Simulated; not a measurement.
**LaN (zincblende): response to moved atoms and strain**

How does LaN (zincblende) push back when it is distorted? Each run changes the relaxed cell in one way. The start comes from a prototype table, not from a measured structure.

Computed with an electronic-structure code (DFT r²SCAN, scalar-relativistic, plane waves, PAW, unless a step's input says otherwise).

2 further runs of the same task are left out: 2 that didn't finish.

### Step 1. The structure to begin with

Symmetry: F-43m, No. 216, cubic system. The conventional cell has a = 5.605 Å, b = 5.605 Å, c = 5.605 Å, α = 90.00°, β = 90.00°, γ = 90.00°. Around La (site symmetry -43m) lie 4 N at 2.43 Å. N (site symmetry -43m) is surrounded by 4 La at 2.43 Å.

Structure file:

```
CELL_PARAMETERS angstrom
0.00000 2.80237 2.80237
2.80237 0.00000 2.80237
2.80237 2.80237 0.00000
ATOMIC_POSITIONS crystal
La 0.00000 0.00000 0.00000
N 0.25000 0.25000 0.25000
```

An earlier run at r²SCAN left this cell at 22.008 Å³/atom and 0.00 GPa (8×8×8 mesh).

The changes: atom 1 (La) moved 0.2 Å along y; strain e4 = +0.02, atoms carried along; all atoms moved at random (σ = 0.15 Å), cell strained at random (1 %).

### Step 2. Atom 1 (La) moved 0.2 Å along y

File input.yaml:

```yaml
crystal:
  lattice:
    - [0.0, 2.8023706876, 2.8023706876]
    - [2.8023706876, 0.0, 2.8023706876]
    - [2.8023706876, 2.8023706876, 0.0]
  atoms:
    - { symbol: La, position: [0.0356840729, -0.0356840729, 0.0356840729] }
    - { symbol: "N", position: [0.25, 0.25, 0.25] }
basis:
  ecutwfc: 500
  ecutrho_ratio: 4
kpoints:
  mp_grid: { grid: [8, 8, 8] }
hamiltonian:
  xc: r2scan
scf:
  occupations: { method: gaussian, width: 0.05 }
output:
  forces: true
  stress: true
  eigenvalues: true
  write_density: true
  write_potential: true
  elf: true
  volumetric_format: npy
```

Run with:

```console
$ dft run input.yaml --threads 2 --pin off --max-ram 2662MiB --backend cpu --events-out ev --progress --plain --runs-dir out
```

The program printed, cut to the lines that bear on the results:

```text
Warning: RAYON_NUM_THREADS=2 ignored (pool sized by the plan → 2); use --threads N
[...]
Pseudopotentials: kind: paw
Pseudopotential: La, paw, valence charge 11, recommended cutoff 500 eV (meta_gga), La.paw
Pseudopotential: N, paw, valence charge 5, recommended cutoff 500 eV (meta_gga), N.paw
Functional definition: r2SCAN
[...]
Crystal: 2 atoms, lattice volume = 44.016 Å³
Basis set: ecut = 500 eV, 1139 PW (Γ), exchange–correlation on 120×120×120 points (64 copies of the dense FFT grid, shifted against one another)
Bands: 12, of which v1, the nominal top of the filled ones, is band 8 counted from 1 (7 counted from 0)
Symmetry: 4 space group operations
Space group: Imm2 (ITA 44), of the structure as read, at distance tolerance 3.5e-5 Å
k-points: 95 of 512 (time reversal used)
[...]
SCF iter   1: F=—  HF=-6652.216825 eV  |F-HF|=—  |Δ(HF+E_count)|=         —  Δρ=1.33e-2  dr2=1.19e-1  dr2_τ=9.37e-2  ethr=1.77e-3  ⟨swp⟩=4.0  Hψ=5398  notcnv=0
[...]
SCF iter   7: F=-6652.261497 eV  HF=-6652.261497 eV  |F-HF|=8.61e-9  |Δ(HF+E_count)|=   2.45e-7  Δρ=5.55e-6  dr2=1.54e-8  dr2_τ=9.49e-10  ethr=6.25e-10  ⟨swp⟩=9.1  Hψ=8817  notcnv=0
[...]
SCF converged after 7 iterations
Free energy (F): -6652.261497 eV
[...]
E sigma→0 (E₀):  -6652.261497 eV
Fermi energy:    9.898678 eV
[...]
--- Forces (eV/Å), atoms counted from 1 ---
  atom   1  La    -0.00000000    -1.04953116    -0.00000000
  atom   2  N     -0.00000000     1.04951441     0.00000000
[...]
--- Stress (GPa, compression-positive) ---
        1.460823      -0.000000       2.829983
        0.000000       0.418761       0.000000
        2.829983       0.000000       1.460823
  P = ⅓ Tr σ = 1.1135 GPa (11.135 kbar)
--- Band table (eV; the first three rows and the last of 95) ---
  k-point 0: bands = ["-22.6884", "-5.6881", "-5.6606", "-5.5979", "-3.2182", "7.0438", "7.0680", "7.2620", "10.6243", "13.4170", "13.4683", "13.4879"]
[...]
```

It took 8.3 s on 2 threads of Arm Neoverse V1, shared host; peak memory 0.49 GiB.

Result: volume 22.008 Å³/atom, pressure 1.11 GPa, mesh gap 1.45 eV.

Forces on the atoms, as numbers:

```
atom  x (eV/Å)  y (eV/Å)  z (eV/Å)
 La1     0.000    -1.050     0.000
  N2     0.000     1.050     0.000
```

Axes a, b and c in the maps are those of this run's conventional cell (a, b, c = 3.963, 3.963, 5.605 Å).

Density in a lattice plane of the grid's cell (edges 3.96 and 5.60 Å, at 0.000 of the third edge), which holds La and N.

Values in e/Å³, 12 rows by 8 columns:
```
1.57 1.19 0.44 0.37 0.50 0.37 0.44 1.19
0.48 0.34 0.35 1.22 2.38 1.22 0.35 0.34
0.07 0.11 0.39 2.22 3.44 2.22 0.39 0.11
0.04 0.07 0.26 1.22 2.48 1.22 0.26 0.07
0.03 0.04 0.12 0.33 0.52 0.33 0.12 0.04
0.02 0.03 0.05 0.09 0.12 0.09 0.05 0.03
0.03 0.03 0.03 0.04 0.04 0.04 0.03 0.03
0.06 0.05 0.03 0.02 0.02 0.02 0.03 0.05
0.34 0.23 0.08 0.03 0.02 0.03 0.08 0.23
1.48 1.15 0.33 0.06 0.03 0.06 0.33 1.15
1.43 1.71 0.75 0.11 0.05 0.11 0.75 1.71
1.36 1.58 0.75 0.17 0.12 0.17 0.75 1.58
```
Columns run along the first of these edges and rows up along the second, over one cell in 8 and 12 even steps from the bottom left corner. Atoms in the plane (fractional): La at (0.00, 0.04), N at (0.50, 0.75).

ELF in the same plane.

Values, 12 rows by 8 columns:
```
0.76 0.76 0.30 0.47 0.76 0.47 0.30 0.76
0.57 0.31 0.33 0.79 0.69 0.79 0.33 0.31
0.05 0.13 0.70 0.72 0.01 0.72 0.70 0.13
0.04 0.28 0.71 0.82 0.71 0.82 0.71 0.28
0.05 0.18 0.51 0.69 0.75 0.69 0.51 0.18
0.05 0.06 0.13 0.25 0.30 0.25 0.13 0.06
0.04 0.04 0.03 0.04 0.05 0.04 0.03 0.04
0.04 0.04 0.02 0.02 0.02 0.02 0.02 0.04
0.50 0.37 0.10 0.02 0.02 0.02 0.10 0.37
0.82 0.87 0.68 0.09 0.02 0.09 0.68 0.87
0.13 0.72 0.85 0.15 0.06 0.15 0.85 0.72
0.01 0.55 0.72 0.14 0.34 0.14 0.72 0.55
```
Columns run along the first of these edges and rows up along the second, over one cell in 8 and 12 even steps from the bottom left corner. Atoms in the plane (fractional): La at (0.00, 0.04), N at (0.50, 0.75).

Both are smooth fields of the valence electrons: close to the nuclei they are not physical.

Outside the cores ELF peaks at 0.84 in the shell around N, 0.7 Å from N.

### Step 3. Strain e4 = +0.02, atoms carried along

File input.yaml:

```yaml
crystal:
  lattice:
    - [0.0, 2.8303943945, 2.8303943945]
    - [2.8023706876, 0.0280237069, 2.8023706876]
    - [2.8023706876, 2.8023706876, 0.0280237069]
  atoms:
    - { symbol: La, position: [0.0, 0.0, 0.0] }
    - { symbol: "N", position: [0.25, 0.25, 0.25] }
basis:
  ecutwfc: 500
  ecutrho_ratio: 4
kpoints:
  mp_grid: { grid: [8, 8, 8] }
hamiltonian:
  xc: r2scan
scf:
  occupations: { method: gaussian, width: 0.05 }
output:
  forces: true
  stress: true
  eigenvalues: true
```

Run with:

```console
$ dft run input.yaml --threads 2 --pin off --max-ram 2662MiB --backend cpu --events-out ev --progress --plain --runs-dir out
```

The program printed, cut to the lines that bear on the results:

```text
Warning: RAYON_NUM_THREADS=2 ignored (pool sized by the plan → 2); use --threads N
[...]
Pseudopotentials: kind: paw
Pseudopotential: La, paw, valence charge 11, recommended cutoff 500 eV (meta_gga), La.paw
Pseudopotential: N, paw, valence charge 5, recommended cutoff 500 eV (meta_gga), N.paw
Functional definition: r2SCAN
[...]
Crystal: 2 atoms, lattice volume = 44.011 Å³
Basis set: ecut = 500 eV, 1111 PW (Γ), exchange–correlation on 120×120×120 points (64 copies of the dense FFT grid, shifted against one another)
Bands: 12, of which v1, the nominal top of the filled ones, is band 8 counted from 1 (7 counted from 0)
Symmetry: 4 space group operations
Space group: Imm2 (ITA 44), of the structure as read, at distance tolerance 3.5e-5 Å
k-points: 95 of 512 (time reversal used)
[...]
SCF iter   1: F=—  HF=-6652.318320 eV  |F-HF|=—  |Δ(HF+E_count)|=         —  Δρ=1.30e-2  dr2=1.16e-1  dr2_τ=8.96e-2  ethr=1.77e-3  ⟨swp⟩=4.0  Hψ=5383  notcnv=0
[...]
SCF iter   7: F=-6652.363046 eV  HF=-6652.363046 eV  |F-HF|=7.51e-9  |Δ(HF+E_count)|=   3.96e-8  Δρ=4.33e-6  dr2=1.11e-8  dr2_τ=6.51e-10  ethr=2.51e-10  ⟨swp⟩=3.0  Hψ=4225  notcnv=0
[...]
SCF converged after 7 iterations
Free energy (F): -6652.363046 eV
[...]
E sigma→0 (E₀):  -6652.363046 eV
Fermi energy:    9.890842 eV
[...]
--- Forces (eV/Å), atoms counted from 1 ---
  atom   1  La     0.06936043    -0.00000000    -0.00000000
  atom   2  N     -0.06934485     0.00000000    -0.00000000
[...]
--- Stress (GPa, compression-positive) ---
        0.010736      -0.000000      -0.000000
       -0.000000       0.030024      -0.788877
       -0.000000      -0.788877       0.030024
  P = ⅓ Tr σ = 0.0236 GPa (0.236 kbar)
--- Band table (eV; the first three rows and the last of 95) ---
  k-point 0: bands = ["-22.7184", "-5.6406", "-5.6400", "-5.6300", "-3.2522", "7.0585", "7.0904", "7.1261", "10.6389", "13.3971", "13.4172", "13.4407"]
[...]
```

Wall time 7.1 s (2 threads of Arm Neoverse V1, shared host); peak memory 0.49 GiB.

In short: volume 22.006 Å³/atom, pressure 0.02 GPa, gap on the mesh 1.50 eV.

Forces on the atoms, as numbers:

```
atom  x (eV/Å)  y (eV/Å)  z (eV/Å)
 La1     0.069     0.000     0.000
  N2    -0.069     0.000     0.000
```

### Step 4. All atoms moved at random (σ = 0.15 Å), cell strained at random (1 %)

File input.yaml:

```yaml
crystal:
  lattice:
    - [-0.025119836, 2.8383843362, 2.7863249994]
    - [2.7756999092, 0.0045491497, 2.7566560137]
    - [2.7668820873, 2.7998975286, 0.0133669717]
  atoms:
    - { symbol: La, position: [0.0018714969, 0.0600403009, -0.0257347598] }
    - { symbol: "N", position: [0.2481285031, 0.1899596991, 0.2757347598] }
basis:
  ecutwfc: 500
  ecutrho_ratio: 4
kpoints:
  mp_grid: { grid: [8, 8, 8] }
hamiltonian:
  xc: r2scan
scf:
  occupations: { method: gaussian, width: 0.05 }
output:
  forces: true
  stress: true
  eigenvalues: true
```

Run with:

```console
$ dft run input.yaml --threads 2 --pin off --max-ram 2662MiB --backend cpu --events-out ev --progress --plain --runs-dir out
```

The program printed, cut to the lines that bear on the results:

```text
Warning: RAYON_NUM_THREADS=2 ignored (pool sized by the plan → 2); use --threads N
[...]
Pseudopotentials: kind: paw
Pseudopotential: La, paw, valence charge 11, recommended cutoff 500 eV (meta_gga), La.paw
Pseudopotential: N, paw, valence charge 5, recommended cutoff 500 eV (meta_gga), N.paw
Functional definition: r2SCAN
[...]
Crystal: 2 atoms, lattice volume = 43.357 Å³
Basis set: ecut = 500 eV, 1089 PW (Γ), exchange–correlation on 120×120×120 points (64 copies of the dense FFT grid, shifted against one another)
Bands: 12, of which v1, the nominal top of the filled ones, is band 8 counted from 1 (7 counted from 0)
Symmetry: 1 space group operations
Space group: P1 (ITA 1), of the structure as read, at distance tolerance 3.5e-5 Å
k-points: 260 of 512 (time reversal used)
[...]
SCF iter   1: F=—  HF=-6651.911418 eV  |F-HF|=—  |Δ(HF+E_count)|=         —  Δρ=1.48e-2  dr2=1.42e-1  dr2_τ=1.10e-1  ethr=1.77e-3  ⟨swp⟩=4.0  Hψ=14755  notcnv=0
[...]
SCF iter   7: F=-6651.956175 eV  HF=-6651.956175 eV  |F-HF|=1.97e-9  |Δ(HF+E_count)|=   1.60e-7  Δρ=4.31e-6  dr2=6.23e-9  dr2_τ=4.10e-10  ethr=6.25e-10  ⟨swp⟩=6.0  Hψ=16335  notcnv=0
[...]
SCF converged after 7 iterations
Free energy (F): -6651.956175 eV
[...]
E sigma→0 (E₀):  -6651.956175 eV
Fermi energy:    10.200997 eV
[...]
--- Forces (eV/Å), atoms counted from 1 ---
  atom   1  La    -0.59438477     0.15603309    -1.78392224
  atom   2  N      0.59438766    -0.15604321     1.78392604
[...]
--- Stress (GPa, compression-positive) ---
        6.087355       6.988955      -1.653183
        6.988955       6.690399       2.411921
       -1.653183       2.411922       3.546084
  P = ⅓ Tr σ = 5.4413 GPa (54.413 kbar)
--- Band table (eV; the first three rows and the last of 260) ---
  k-point 0: bands = ["-22.3916", "-5.5312", "-5.4039", "-5.3270", "-3.0125", "7.0360", "7.3555", "7.8530", "10.7174", "13.6271", "13.8435", "13.8596"]
[...]
```

Wall time 16 s (2 threads of Arm Neoverse V1, shared host); peak memory 0.62 GiB.

Result: volume 21.679 Å³/atom, pressure 5.44 GPa, mesh gap 1.03 eV.

Forces on the atoms, as numbers:

```
atom  x (eV/Å)  y (eV/Å)  z (eV/Å)
 La1    -0.594     0.156    -1.784
  N2     0.594    -0.156     1.784
```

### Step 5. The distortions side by side

| change | change of free energy (meV/atom) | largest force (eV/Å) | largest change of stress (GPa) |
| --- | --- | --- | --- |
| atom 1 (La) moved 0.2 Å along y | 51.86 | 1.050 | 2.83 |
| strain e4 = +0.02, atoms carried along | 1.08 | 0.069 | 0.79 |
| all atoms moved at random (σ = 0.15 Å), cell strained at random (1 %) | 204.52 | 1.887 | 6.99 |

Moving atom 1 by 0.20 Å meets a restoring force of 1.050 eV/Å along the move, a force constant of about 5.2 eV/Å². The strain e4 = +0.02 changes that stress component by -0.79 GPa (compression positive), a ratio of 39 GPa; that is a secant over a finite strain with the atoms carried along, not the elastic constant. No change lowers the energy by more than 0.5 meV/atom; other distortions weren't tried.
